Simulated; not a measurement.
The computed numbers are results of PBE, scalar-relativistic (no spin polarisation) in a plane-wave PAW code at 420 eV, Γ-centred 10×10×10 mesh, 0.05 eV Gaussian smearing; PAW files: the program's generated set soft_2.

A crystal of composition XF2, relaxed at this level of theory, gives this pattern between 10° and 80°.

Cu Kα1 powder pattern (kinematic, no thermal factors).
```tsv
2θ (°)	relative intensity
24.66	100
28.56	24
40.83	66
48.28	48
50.58	7
59.11	10
65.03	20
66.94	10
74.33	20
79.70	15
```

**Question.** Which lattice and cell does the pattern come from?

**Answer.** Cubic, space group Fm-3m (No. 225), a = 6.247 Å, b = 6.247 Å, c = 6.247 Å, α = 90.00°, β = 90.00°, γ = 90.00°. The line positions fix the lattice at most, not the space group, and lines under 1 % of the strongest aren't listed; this is the group of the computed cell.

A compound XF2 has these computed properties.

| Item | Value |
| --- | --- |
| Band gap | 6.73 eV |
| Smallest direct gap | 6.81 eV |
| Bader charges | X 1.69; F -0.84 e |
| Formation energy from the elements (0 K, uncorrected) | -3.89 eV/atom |
| Bulk modulus (Birch–Murnaghan) | 54 GPa |
| Pressure derivative B0′ | 4.7 |
| Shear modulus (Hill) | 24 GPa |
| Young's modulus | 63 GPa |
| Poisson's ratio | 0.31 |
| Elastically stable | yes |

Sites: X on 4a, F on 8c.

**Question.** Which element is X?
A. La
B. Cs
C. Ce
D. Ba

**Answer.** D. X is Ba, so the compound is BaF2.

The start was a prototype's sites filled with these elements; the Crystallography Open Database holds the compound in this structure.

Kohn–Sham gaps of semilocal functionals lie under measured ones, often by a third or more. For elements this heavy, spin–orbit coupling would shift levels and gaps; it isn't included here.

Wall time of the runs with 3 atoms in the input, where recorded: PBE fixed-volume relaxation (7 runs), 5.7 to 7.5 s each; PBE single point, 19 s; PBE elastic-constant run, 2 min. They ran on 2 threads of Arm Neoverse V2. Launch command: `dft run input.yaml --threads 2 --pin off --max-ram 2662MiB --backend cpu --events-out ev --progress --plain --runs-dir out`. This isn't a like-for-like benchmark. The hosts were shared, so the times are rough. The program was a development build.
